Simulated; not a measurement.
H interstitial in YbIr2

Computed with a plane-wave PAW code (scalar-relativistic, PAW set soft_2): PBE, no spin polarisation, 420 eV cutoff, k-mesh 3×3×3.

The relaxed host crystal (no gap at this level of theory):

```cif
data_structure
_symmetry_space_group_name_H-M 'P 1'
_symmetry_Int_Tables_number 1
_cell_length_a 5.3391
_cell_length_b 5.3391
_cell_length_c 5.3391
_cell_angle_alpha 60.000
_cell_angle_beta 60.000
_cell_angle_gamma 60.000
_cell_volume 107.62
loop_
_atom_site_label
_atom_site_type_symbol
_atom_site_fract_x
_atom_site_fract_y
_atom_site_fract_z
_atom_site_occupancy
Yb1 Yb 0.75000 0.75000 0.75000 1
Yb2 Yb 0.50000 0.50000 0.50000 1
Ir1 Ir 0.12500 0.12500 0.12500 1
Ir2 Ir 0.62500 0.12500 0.12500 1
Ir3 Ir 0.12500 0.62500 0.12500 1
Ir4 Ir 0.12500 0.12500 0.62500 1
```

Supercell of 24 atoms, rows of the matrix [[-1,-1,1],[1,-1,1],[-1,1,1]] times the cell vectors; H interstitial at (0.125, 0.417, 0.708) in fractions of the cell above. Atoms are relaxed at the host's cell, from a start shaken by 0.05 Å near the defect.

Distances from the added H (Å), by shell of the perfect crystal:

```
shell  perfect crystal    relaxed, charge 0
 1 Ir             1.82                 1.73
 2 Yb             1.90  2.21 (2.17 to 2.25)
 1 Ir             1.98                 1.73
 1 Ir             2.73                 3.04
```

```json
{"charge": "0", "gap of the cell on the mesh (eV)": "0.00"}
```

Formation energy of the neutral defect: 0.18 eV, taking atoms from and to the elements' standard states (no corrections for gases), so it belongs to those chemical potentials alone.

Relaxed cell at charge 0:

```
YbIr2 H_i charge 0
1.0
     0.0000    0.0000   -7.5506
     0.0000    7.5506    0.0000
     7.5506    0.0000    0.0000
Yb Ir H
8 16 1
Direct
  0.7490 0.7487 0.2511
  0.7476 0.2437 0.7561
  0.2514 0.7512 0.7518
  0.2514 0.2480 0.2486
  0.0001 0.4997 0.9987
  0.0001 0.0011 0.5001
  0.4873 0.5002 0.4996
  0.4989 0.9980 0.0018
  0.3744 0.1233 0.6254
  0.3738 0.6242 0.1248
  0.8804 0.1272 0.1283
  0.8821 0.6326 0.6315
  0.1259 0.3742 0.6256
  0.1230 0.8739 0.1258
  0.6203 0.3714 0.1266
  0.6203 0.8732 0.6284
  0.1251 0.1245 0.8753
  0.1220 0.6248 0.3749
  0.6198 0.1224 0.3709
  0.6198 0.6289 0.8774
  0.3744 0.3744 0.8765
  0.3738 0.8750 0.3757
  0.8820 0.3683 0.3672
  0.8804 0.8715 0.8726
  0.7671 0.4538 0.5461
```

Caveats: 4f shell without a U, which puts 4f levels too near the Fermi level; small supercell, so energies and levels can be off by tenths of an eV; one random start near the defect, so other minima are possible.

Wall times, where recorded: PBE single point (24 atoms), 11 s; PBE cell relaxation (6 atoms), 15 s; PBE relaxation (25 atoms), 9.5 min. They ran on 8 threads of Arm Neoverse V1. Launch command: `dft run input.yaml --threads 8 --pin off --max-ram 14336MiB --backend cpu --events-out ev --progress --plain --runs-dir out`. This isn't a like-for-like benchmark. The machines were shared, and the program was a development build.
